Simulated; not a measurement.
# LaHg: the cost of one run

Program: an electronic-structure code. Level of theory: DFT PBE, scalar-relativistic, plane waves, PAW. These are calculated values, not measurements.

2 further runs of the same task are left out: 2 set aside as unsound or not needed.

## 1. Starting point

It takes space group Pm-3m (No. 221, cubic). The conventional cell has a = 3.915 Å, b = 3.915 Å, c = 3.915 Å, α = 90.00°, β = 90.00°, γ = 90.00°. Around La (site symmetry m-3m) lie 8 Hg at 3.39 Å. Around Hg (site symmetry m-3m) lie 8 La at 3.39 Å.

Coordinates:

```xyz
2
Lattice="3.9148 0.0000 0.0000 0.0000 3.9148 0.0000 0.0000 0.0000 3.9148" Properties=species:S:1:pos:R:3 pbc="T T T"
La    0.0000    0.0000    0.0000
Hg    1.9574    1.9574    1.9574
```

This cell was relaxed beforehand with the same method: volume 30.00 Å³/atom, gap on the mesh none (metal).

## 2. The bulk in the cell of the plane

The input, input.yaml:

```yaml
crystal:
  lattice:
    - [3.9147911323, 0.0, 0.0]
    - [0.0, 8.7537390896, 0.0]
    - [0.0, 3.5014956358, 1.7507478179]
  atoms:
    - { symbol: La, position: [0.0, 0.0, 0.0] }
    - { symbol: Hg, position: [0.5, 0.5, 0.5] }
basis:
  ecutwfc: 420
kpoints:
  mp_grid: { grid: [9, 4, 19] }
hamiltonian:
  xc: pbe
scf:
  occupations: { method: gaussian, width: 0.1 }
output:
  forces: true
  stress: true
  eigenvalues: true
```

Started as:

```
dft run input.yaml --threads 4 --pin off --max-ram 10240MiB --backend cpu --events-out ev --progress --plain --runs-dir out
```

**Question.** How long does this run take on 4 threads of Arm Neoverse V1, shared host, and how much memory does it need?

About 3.1 s, with a peak of 0.5 GiB.
